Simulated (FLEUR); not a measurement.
# NiHO2 monolayer: which magnetic order is lowest

A self-consistent run ends on one state, which hangs on the start. Several orders of NiHO2 monolayer are started in FLEUR and their energies compared.

Program: FLEUR MaX-R8.1. Level of theory: PBE with U = 6 eV on Ni d; all-electron FLAPW film, Dirac cores, scalar-relativistic bands. Results are calculated unless marked as measured.

Report form: the programs' logs are mostly left out.

## 1. Starting point

The cell holds 4 atoms: 1 Ni, 2 O and 1 H. Cell: a = 3.032 Å, b = 2.853 Å, c = 18.051 Å, α = 90.0°, β = 90.0°, γ = 118.1°. It derives from NiHO2. One layer cut from the bulk crystal, unrelaxed. Vacuum lies along c.

Structure file:

```xyz
4
Lattice="3.0323 0.0000 0.0000 -1.3417 2.5173 0.0000 0.0000 0.0000 18.0511" Properties=species:S:1:pos:R:3
Ni    0.9890    0.5271    8.4781
O     1.0233    2.1616    9.4825
O    -0.3881    1.4093    7.5000
H     0.8390    2.0634   10.5511
```

## 2. Start 1: ferro +

The parallel start comes first: it shows whether parallel moments hold. The U counters the self-interaction that shrinks the moments of a localised shell.

inpgen writes inp.xml from crystal.txt; cutoffs, mixing, functional, smearing and local orbitals are then set in the file. The k list default-1 (kpts.xml, not shown) is a Γ-centred 8×8×1 mesh; where the ranks do not divide the number of points, some are split in two of half the weight.

Input file inp.xml:

```
<?xml version="1.0" encoding="UTF-8" standalone="no"?>
<fleurInput fleurInputVersion="0.39">
   <comment>
      NiHO2
   </comment>
   <calculationSetup>
      <cutoffs Kmax="4.4" Gmax="13.2" GmaxXC="13.2" numbands="0"/>
      <scfLoop itmax="130" minDistance="0.0001" maxIterBroyd="15" imix="Anderson" alpha="0.03" precondParam="0.0" spinf="2.0" sdNocoIR="T"/>
      <coreElectrons ctail="T" frcor="F" kcrel="0" coretail_lmax="0"/>
      <xcFunctional name="pbe" relativisticCorrections="F"/>
      <magnetism jspins="2"/>
      <soc l_soc="F" theta="0.0" phi="0.0" spav="F"/>
      <expertModes spex="0" secvar="F"/>
      <geometryOptimization l_f="F" forcealpha="1.0" forcemix="BFGS" epsdisp="0.00001" epsforce="0.00001"/>
      <ldaU l_linMix="F" mixParam="0.05" spinf="1.0"/>
   </calculationSetup>
   <cell>
      <bzIntegration valenceElectrons="31.0" mode="hist" fermiSmearingEnergy="0.00293995">
         <kPointListSelection listName="default-1"/>
         <xi:include xmlns:xi="http://www.w3.org/2001/XInclude" href="kpts.xml"> </xi:include>
      </bzIntegration>
      <xi:include xmlns:xi="http://www.w3.org/2001/XInclude" href="sym.xml"> </xi:include>
      <filmLattice scale="1.0" dVac="8.77" dTilda="11.27">
         <bravaisMatrixFilm>
            <row-1>    5.7301277935879806    -0.0000000650443732</row-1>
            <row-2>   -2.5354588448776618     4.7569376133944949</row-2>
         </bravaisMatrixFilm>
         <vacuumEnergyParameters vacuum="1" spinUp="-.25" spinDown="-.25"/>
         <vacuumEnergyParameters vacuum="2" spinUp="-.25" spinDown="-.25"/>
      </filmLattice>
   </cell>
   <atomSpecies>
      <species name="Nickel (Ni2.001" element="Ni" atomicNumber="28">
         <mtSphere radius="2.32" gridPoints="767" logIncrement="0.016"/>
         <atomicCutoffs lmax="8" lnonsphr="6"/>
         <electronConfig flipSpins="F">
            <coreConfig>(1s1/2) (2s1/2) (2p1/2) (2p3/2)</coreConfig>
            <valenceConfig>(3s1/2) (3p1/2) (3p3/2) (4s1/2) (3d3/2) (3d5/2)</valenceConfig>
            <stateOccupation state="(3d3/2)" spinUp="2.0" spinDown="1.2"/>
            <stateOccupation state="(3d5/2)" spinUp="3.0" spinDown="1.8"/>
         </electronConfig>
         <energyParameters s="4" p="4" d="3" f="4"/>
         <ldaU l="2" U="6.0" J="0.0" l_amf="F"/>
         <lo type="SCLO" l="0" n="3" eDeriv="0"/>
         <lo type="SCLO" l="1" n="3" eDeriv="0"/>
      </species>
      <species name="Oxygen (O)" element="O" atomicNumber="8">
         <mtSphere radius="1.1" gridPoints="365" logIncrement="0.028"/>
         <atomicCutoffs lmax="6" lnonsphr="4"/>
         <electronConfig flipSpins="F">
            <coreConfig>(1s1/2)</coreConfig>
            <valenceConfig>(2s1/2) (2p1/2) (2p3/2)</valenceConfig>
            <stateOccupation state="(2p1/2)" spinUp="0.666667" spinDown="0.666667"/>
            <stateOccupation state="(2p3/2)" spinUp="1.333333" spinDown="1.333333"/>
         </electronConfig>
         <energyParameters s="2" p="2" d="3" f="4"/>
      </species>
      <species name="Hydrogen (H)" element="H" atomicNumber="1">
         <mtSphere radius="0.85" gridPoints="283" logIncrement="0.028"/>
         <atomicCutoffs lmax="6" lnonsphr="4"/>
         <electronConfig flipSpins="F">
            <coreConfig></coreConfig>
            <valenceConfig>(1s1/2)</valenceConfig>
            <stateOccupation state="(1s1/2)" spinUp="0.500000" spinDown="0.500000"/>
         </electronConfig>
         <energyParameters s="1" p="2" d="3" f="4"/>
      </species>
   </atomSpecies>
   <atomGroups>
      <atomGroup species="Nickel (Ni2.001">
         <filmPos label="                   1">.4188150000 .2094075000 -1.0345031037</filmPos>
         <force calculate="T" relaxXYZ="TTT"/>
      </atomGroup>
      <atomGroup species="Oxygen (O)">
         <filmPos label="                   2">-.2825450000 -.1412725000 .8635015520</filmPos>
         <force calculate="T" relaxXYZ="TTT"/>
      </atomGroup>
      <atomGroup species="Oxygen (O)">
         <filmPos label="                   3">.1197190000 -.4401405000 -2.8828753521</filmPos>
         <force calculate="T" relaxXYZ="TTT"/>
      </atomGroup>
      <atomGroup species="Hydrogen (H)">
         <filmPos label="                   4">-.3605970000 -.1802985000 2.8828753521</filmPos>
         <force calculate="T" relaxXYZ="TTT"/>
      </atomGroup>
   </atomGroups>
   <output dos="F" band="F" slice="F">
      <bandDOS minEnergy="-.5*Htr" maxEnergy="0.5*Htr" sigma="0.015" storeEVData="T"/>
      <plotting iplot="0" polar="F">
         <plot TwoD="T" vec1="  1.0  0.0  0.0" vec2="  0.0  1.0  0.0" vec3="  0.0  0.0  1.0" zero="  0.0  0.0 -0.5" file="plot"/>
      </plotting>
      <moessbauerParams electricFieldGradient="F" isomerShift="F" coreHyperfine="F" valenceHyperfine="F"/>
   </output>
</fleurInput>
```

Input file crystal.txt:

```
NiHO2
&input film=T cartesian=F /
3.03225304397  -0.00000003442  0.00000000000
-1.34170703991  2.51726297873  0.00000000000
0.00000000000  0.00000000000  1.00000000000
1.8897261246
1.0 1.0 1.0

4
28 0.41881500000  0.20940750000  -1.03450310370 : 2.001
8 0.71745500000  0.85872750000  0.86350155198
8 0.11971900000  0.55985950000  -2.88287535208
1 0.63940300000  0.81970150000  2.88287535208

&kpt div1=8 div2=8 div3=1 gamma=T /
```

Launch:

```sh
> OMP_NUM_THREADS=1 inpgen -f crystal.txt > inpgen.log  # inp.xml is then edited as shown
> OMP_NUM_THREADS=1 mpirun -n 4 fleur_MPI > fleur.log
```

Wall time 2.2 min (4 MPI ranks of Intel Xeon Platinum 8488C (Sapphire Rapids), shared host); peak memory 0.61 GiB; 8.9 min of CPU time.

Spin moment in the muffin-tin sphere by atom:

```tsv
atom	spin moment in the muffin-tin sphere (μB)
Ni1	1.34
O2	0.01
O3	-0.22
H4	0.00
```

Numbers from this step:

```yaml
free_energy: -45486.4477 eV
program_s_band_gap_on_this_mesh_in_a_metal_only_a_level_spacing: 0.009210 eV
magnetization: 1 μB
final_state: ferromagnetic, with opposed induced moments
```

After 58 cycles the largest moment stands at 1.34 μB.

## 3. Order 2, typed as antiferro q=(1/2,0,0) +-

Another pattern of signs weighs the neighbour shells otherwise.

This order needs a doubled cell of 8 atoms. The mesh is halved along the doubled vector, so that both cells sample the same points. The k list default-1 (kpts.xml, not shown) is a Γ-centred 4×8×1 mesh.

Changes to inp.xml since step 2:

```diff
@@ -17,3 +17,3 @@
    <cell>
-      <bzIntegration valenceElectrons="31.0" mode="hist" fermiSmearingEnergy="0.00293995">
+      <bzIntegration valenceElectrons="62.0" mode="hist" fermiSmearingEnergy="0.00293995">
          <kPointListSelection listName="default-1"/>
@@ -24,4 +24,4 @@
          <bravaisMatrixFilm>
-            <row-1>    5.7301277935879806    -0.0000000650443732</row-1>
-            <row-2>   -2.5354588448776618     4.7569376133944949</row-2>
+            <row-1>   11.4602555871570644    -0.0000000787826821</row-1>
+            <row-2>   -2.5354588661559778     4.7569376020372411</row-2>
          </bravaisMatrixFilm>
@@ -40,2 +40,16 @@
             <stateOccupation state="(3d5/2)" spinUp="3.0" spinDown="1.8"/>
+         </electronConfig>
+         <energyParameters s="4" p="4" d="3" f="4"/>
+         <ldaU l="2" U="6.0" J="0.0" l_amf="F"/>
+         <lo type="SCLO" l="0" n="3" eDeriv="0"/>
+         <lo type="SCLO" l="1" n="3" eDeriv="0"/>
+      </species>
+      <species name="Nickel (Ni-2.001" element="Ni" atomicNumber="28">
+         <mtSphere radius="2.32" gridPoints="767" logIncrement="0.016"/>
+         <atomicCutoffs lmax="8" lnonsphr="6"/>
+         <electronConfig flipSpins="F">
+            <coreConfig>(1s1/2) (2s1/2) (2p1/2) (2p3/2)</coreConfig>
+            <valenceConfig>(3s1/2) (3p1/2) (3p3/2) (4s1/2) (3d3/2) (3d5/2)</valenceConfig>
+            <stateOccupation state="(3d3/2)" spinUp="1.2" spinDown="2.0"/>
+            <stateOccupation state="(3d5/2)" spinUp="1.8" spinDown="3.0"/>
          </electronConfig>
@@ -70,3 +84,7 @@
       <atomGroup species="Nickel (Ni2.001">
-         <filmPos label="                   1">.4188150000 .2094075000 -1.0345031037</filmPos>
+         <filmPos label="                   1">.2094075000 .2094075000 -1.0345031037</filmPos>
+         <force calculate="T" relaxXYZ="TTT"/>
+      </atomGroup>
+      <atomGroup species="Nickel (Ni-2.001">
+         <filmPos label="                   2">-.2905925000 .2094075000 -1.0345031037</filmPos>
          <force calculate="T" relaxXYZ="TTT"/>
@@ -74,3 +92,3 @@
       <atomGroup species="Oxygen (O)">
-         <filmPos label="                   2">-.2825450000 -.1412725000 .8635015520</filmPos>
+         <filmPos label="                   3">.3587275000 -.1412725000 .8635015520</filmPos>
          <force calculate="T" relaxXYZ="TTT"/>
@@ -78,3 +96,11 @@
       <atomGroup species="Oxygen (O)">
-         <filmPos label="                   3">.1197190000 -.4401405000 -2.8828753521</filmPos>
+         <filmPos label="                   4">-.1412725000 -.1412725000 .8635015520</filmPos>
+         <force calculate="T" relaxXYZ="TTT"/>
+      </atomGroup>
+      <atomGroup species="Oxygen (O)">
+         <filmPos label="                   5">.0598595000 -.4401405000 -2.8828753521</filmPos>
+         <force calculate="T" relaxXYZ="TTT"/>
+      </atomGroup>
+      <atomGroup species="Oxygen (O)">
+         <filmPos label="                   6">-.4401405000 -.4401405000 -2.8828753521</filmPos>
          <force calculate="T" relaxXYZ="TTT"/>
@@ -82,3 +108,7 @@
       <atomGroup species="Hydrogen (H)">
-         <filmPos label="                   4">-.3605970000 -.1802985000 2.8828753521</filmPos>
+         <filmPos label="                   7">.3197015000 -.1802985000 2.8828753521</filmPos>
+         <force calculate="T" relaxXYZ="TTT"/>
+      </atomGroup>
+      <atomGroup species="Hydrogen (H)">
+         <filmPos label="                   8">-.1802985000 -.1802985000 2.8828753521</filmPos>
          <force calculate="T" relaxXYZ="TTT"/>
```

Input file crystal.txt:

```
NiHO2
&input film=T cartesian=F /
6.06450608793  -0.00000004169  0.00000000000
-1.34170705117  2.51726297272  0.00000000000
0.00000000000  0.00000000000  1.00000000000
1.8897261246
1.0 1.0 1.0

8
28 0.20940750000  0.20940750000  -1.03450310370 : 2.001
28 0.70940750000  0.20940750000  -1.03450310370 : -2.001
8 0.35872750000  0.85872750000  0.86350155198
8 0.85872750000  0.85872750000  0.86350155198
8 0.05985950000  0.55985950000  -2.88287535208
8 0.55985950000  0.55985950000  -2.88287535208
1 0.31970150000  0.81970150000  2.88287535208
1 0.81970150000  0.81970150000  2.88287535208

&kpt div1=4 div2=8 div3=1 gamma=T /
```

It took 9.5 min on 4 MPI ranks; peak memory 1.8 GiB; 38 min of CPU time.

Spin moment in the muffin-tin sphere by atom:

```tsv
atom	spin moment in the muffin-tin sphere (μB)
Ni1	1.28
Ni2	-1.28
O3	-0.02
O4	0.02
O5	-0.27
O6	0.27
H7	0.00
H8	0.00
```

Read from the output:

| Item | Value |
| --- | --- |
| free energy | -90972.8208 eV |
| program's band gap on this mesh (in a metal only a level spacing) | 0.3681 eV |
| magnetization | 0 μB |
| final state | antiferromagnetic |

It lies 37.3 meV a seeded atom over the first start, and its largest moment is 1.28 μB against 1.34 μB.

## 4. Run 3 (antiferro q=(0,1/2,0) +-)

An opposed order shows whether neighbours prefer unlike signs.

This order needs a doubled cell of 8 atoms. The mesh is halved along the doubled vector, so that both cells sample the same points. The k list default-1 (kpts.xml, not shown) is a Γ-centred 8×4×1 mesh.

Changes to inp.xml since step 3:

```diff
@@ -24,4 +24,4 @@
          <bravaisMatrixFilm>
-            <row-1>   11.4602555871570644    -0.0000000787826821</row-1>
-            <row-2>   -2.5354588661559778     4.7569376020372411</row-2>
+            <row-1>    5.7301277104967232     0.0000000000000000</row-1>
+            <row-2>   -5.0709175389173842     9.5138753071779387</row-2>
          </bravaisMatrixFilm>
@@ -84,3 +84,3 @@
       <atomGroup species="Nickel (Ni2.001">
-         <filmPos label="                   1">.2094075000 .2094075000 -1.0345031037</filmPos>
+         <filmPos label="                   1">.4188150000 .1047040000 -1.0345031037</filmPos>
          <force calculate="T" relaxXYZ="TTT"/>
@@ -88,3 +88,3 @@
       <atomGroup species="Nickel (Ni-2.001">
-         <filmPos label="                   2">-.2905925000 .2094075000 -1.0345031037</filmPos>
+         <filmPos label="                   2">.4188150000 -.3952960000 -1.0345031037</filmPos>
          <force calculate="T" relaxXYZ="TTT"/>
@@ -92,3 +92,3 @@
       <atomGroup species="Oxygen (O)">
-         <filmPos label="                   3">.3587275000 -.1412725000 .8635015520</filmPos>
+         <filmPos label="                   3">-.2825450000 .4293640000 .8635015520</filmPos>
          <force calculate="T" relaxXYZ="TTT"/>
@@ -96,3 +96,3 @@
       <atomGroup species="Oxygen (O)">
-         <filmPos label="                   4">-.1412725000 -.1412725000 .8635015520</filmPos>
+         <filmPos label="                   4">-.2825450000 -.0706360000 .8635015520</filmPos>
          <force calculate="T" relaxXYZ="TTT"/>
@@ -100,3 +100,3 @@
       <atomGroup species="Oxygen (O)">
-         <filmPos label="                   5">.0598595000 -.4401405000 -2.8828753521</filmPos>
+         <filmPos label="                   5">.1197190000 .2799300000 -2.8828753521</filmPos>
          <force calculate="T" relaxXYZ="TTT"/>
@@ -104,3 +104,3 @@
       <atomGroup species="Oxygen (O)">
-         <filmPos label="                   6">-.4401405000 -.4401405000 -2.8828753521</filmPos>
+         <filmPos label="                   6">.1197190000 -.2200700000 -2.8828753521</filmPos>
          <force calculate="T" relaxXYZ="TTT"/>
@@ -108,3 +108,3 @@
       <atomGroup species="Hydrogen (H)">
-         <filmPos label="                   7">.3197015000 -.1802985000 2.8828753521</filmPos>
+         <filmPos label="                   7">-.3605970000 .4098505000 2.8828753521</filmPos>
          <force calculate="T" relaxXYZ="TTT"/>
@@ -112,3 +112,3 @@
       <atomGroup species="Hydrogen (H)">
-         <filmPos label="                   8">-.1802985000 -.1802985000 2.8828753521</filmPos>
+         <filmPos label="                   8">-.3605970000 -.0901495000 2.8828753521</filmPos>
          <force calculate="T" relaxXYZ="TTT"/>
```

Input file crystal.txt:

```
NiHO2
&input film=T cartesian=F /
3.03225300000  0.00000000000  0.00000000000
-2.68341400000  5.03452600000  0.00000000000
0.00000000000  0.00000000000  1.00000000000
1.8897261246
1.0 1.0 1.0

8
28 0.41881500000  0.10470400000  -1.03450310370 : 2.001
28 0.41881500000  0.60470400000  -1.03450310370 : -2.001
8 0.71745500000  0.42936400000  0.86350155198
8 0.71745500000  0.92936400000  0.86350155198
8 0.11971900000  0.27993000000  -2.88287535208
8 0.11971900000  0.77993000000  -2.88287535208
1 0.63940300000  0.40985050000  2.88287535208
1 0.63940300000  0.90985050000  2.88287535208

&kpt div1=8 div2=4 div3=1 gamma=T /
```

It took 9.4 min on 4 MPI ranks; peak memory 1.8 GiB; 38 min of CPU time.

Spin moment in the muffin-tin sphere by atom:

```tsv
atom	spin moment in the muffin-tin sphere (μB)
Ni1	1.28
Ni2	-1.28
O3	-0.01
O4	0.01
O5	0.04
O6	-0.04
H7	0.00
H8	0.00
```

Read from the output:

* free energy: -90972.8016 eV
* program's band gap on this mesh (in a metal only a level spacing): 0.1124 eV
* magnetization: 0 μB
* final state: antiferromagnetic

It lies 46.9 meV a seeded atom over the first start, and its largest moment is 1.28 μB against 1.34 μB.

[end of part 1 of 2]

[Logs and program files are shortened in this print: banners, set-up blocks, solver, clock and traceback lines can be left out without a mark of their own.]

[Logs are printed without paths, hosts, clocks, repeated set-up lines and the standing remarks that a program may print on its own settings, such as how far it seeks lower states.]

[Hosts, paths, dates, database ids (printed as entryN), source tags and the programs' standing remarks are cut or masked in the printed files.]

[Where a cell is said to come from a database of computed structures, the database is the Materials Project.]
